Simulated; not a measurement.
Relaxing Bi3W

Level of theory: DFT PBE, scalar-relativistic, plane waves, PAW. Cutoff 420 eV, Γ-centred k mesh, Gaussian smearing, no spin polarisation in the final step.

The start puts Bi3W on the A15 structure type (Pm-3n, No. 223), with W in place of Si, Bi in place of Cr, at a guessed volume.

```yaml
crystal:
  lattice:
    - [6.07753, 0.00000, 0.00000]
    - [0.00000, 6.07753, 0.00000]
    - [0.00000, 0.00000, 6.07753]
  atoms:
    - { symbol: Bi, position: [0.00000, 0.50000, 0.25000] }
    - { symbol: Bi, position: [0.00000, 0.50000, 0.75000] }
    - { symbol: Bi, position: [0.25000, 0.00000, 0.50000] }
    - { symbol: Bi, position: [0.75000, 0.00000, 0.50000] }
    - { symbol: Bi, position: [0.50000, 0.75000, 0.00000] }
    - { symbol: Bi, position: [0.50000, 0.25000, 0.00000] }
    - { symbol: W, position: [0.00000, 0.00000, 0.00000] }
    - { symbol: W, position: [0.50000, 0.50000, 0.50000] }
```

Steps on the 4×4×4 mesh (8 atoms). 5 of 5 steps are shown, and the free energy counts from the last. Trial steps that were taken back and renewals of the plane-wave basis can be among the rows.

```
step  ΔF (meV/atom) V (Å³/atom) P (GPa)
   1           39.9        28.06    -5.43
   2           33.0        24.15     6.75
   3            0.3        26.17    -0.89
   4           -0.5        25.92    -0.12
   5            0.0        25.92    -0.12
```

A final relaxation ran on a 6×6×6 mesh. The relaxed crystal, Pm-3n (No. 223):

```cif
data_structure
_symmetry_space_group_name_H-M 'Pm-3n'
_symmetry_Int_Tables_number 223
_cell_length_a 5.9160
_cell_length_b 5.9160
_cell_length_c 5.9160
_cell_angle_alpha 90.000
_cell_angle_beta 90.000
_cell_angle_gamma 90.000
_cell_volume 207.06
loop_
_atom_site_label
_atom_site_type_symbol
_atom_site_symmetry_multiplicity
_atom_site_Wyckoff_symbol
_atom_site_fract_x
_atom_site_fract_y
_atom_site_fract_z
_atom_site_occupancy
Bi1 Bi 6 c 0.00000 0.50000 0.25000 1
W1 W 2 a 0.00000 0.00000 0.00000 1
```

```json
{"Volume per atom": "25.88 Å³", "Density": "13.00 g/cm³", "Energy over the elements": "0.96 eV/atom", "Gap on the 6×6×6 mesh": "0 eV (a metal)"}
```

The zero of energy is the elements' standard structures at the same level; no fitted shifts are applied.

The final run used a 6×6×6 mesh on its 8-atom cell and 0.10 eV smearing. The k mesh leaves about 4 meV/atom of noise in metals. Spin–orbit coupling is left out.

A structure relaxed within its symmetry needn't be a true minimum.

Cost: 3 runs of about 2.3 core-minutes in all, on Arm Neoverse V1 (shared hosts).